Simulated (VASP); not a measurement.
# Sn: molecular dynamics with a monitored distance, by stops when the distance exceeds

Sn, I4_1/amd (no. 141), 16 atoms in the cell. PBE, molecular dynamics; PAW potentials Sn (PBE set).

| Stops when the distance exceeds (Å) | Largest distance met (Å) | Steps run | Mean temperature (K) |
|---|---|---|---|
| 3.23 | 3.047 | 80 | 743 |
| 4.875 | 3.047 | 80 | 743 |

Limits: 320 fs of 16 atoms are too short for converged averages; the distance is that to the nearest periodic copy, which so small a cell caps.

## Input of the first row

INCAR:
```
ALGO     = Fast           # electronic algorithm
ANDERSEN_PROB= 0.05         
EDIFF    = 1E-5           # SCF threshold, eV
ENCUT    = 200            # plane-wave cutoff, eV
GGA      = PE             # functional
IBRION   = 0              # ionic algorithm
ISIF     = 2              # what is computed and relaxed
ISMEAR   = -1             # smearing method
ISYM     = 0            
KPAR     = 2            
LASPH    = T              # aspherical terms in the spheres
LCHARG   = F              # write CHGCAR
LREAL    = Auto         
LWAVE    = F              # write WAVECAR
MDALGO   = 1            
NELM     = 60             # most SCF steps
NELMIN   = 4            
NSW      = 80             # ionic steps
POTIM    = 4.0            # step
PREC     = Normal         # precision mode
RANDOM_SEED= 917375 0 0   
SIGMA    = 0.05           # smearing width, eV
TEBEG    = 1000         
TEEND    = 1000         
VALUE_MAX= 3.23         
VALUE_MIN= 1.523         
```

KPOINTS:
```
k-points
0
Monkhorst-Pack
  2 2 1
```

ICONST:
```
R 1 16 7
```

POSCAR:
```
Sn
1.0
    5.8802809106      0.0000000000      0.0000000000
    0.0000000000      5.8802809106      0.0000000000
    0.0000000000      0.0000000000     12.7944159112
Sn
16
Direct
    0.0000000000      0.0000000000      0.0000000000
    0.0000000000      0.0000000000      0.2500000000
    0.0000000000      0.0000000000      0.5000000000
    0.0000000000      0.0000000000      0.7500000000
    0.0000000000      0.5000000000      0.0625000000
    0.0000000000      0.5000000000      0.3125000000
    0.0000000000      0.5000000000      0.5625000000
    0.0000000000      0.5000000000      0.8125000000
    0.5000000000      0.5000000000      0.1250000000
    0.5000000000      0.5000000000      0.3750000000
    0.5000000000      0.5000000000      0.6250000000
    0.5000000000      0.5000000000      0.8750000000
    0.5000000000      0.0000000000      0.1875000000
    0.5000000000      0.0000000000      0.4375000000
    0.5000000000      0.0000000000      0.6875000000
    0.5000000000      0.0000000000      0.9375000000
```

Commands:
```
cat potpaw_PBE.64/Sn/POTCAR > POTCAR
mpirun -np 2 vasp_std > vasp.out
```

Changes of the last row against the first:
```
- VALUE_MAX = 3.23
+ VALUE_MAX = 4.875
```

VASP 6.6.1 took 284 s on 2 cores (Intel Xeon 6975P-C (Granite Rapids)), a shared host.
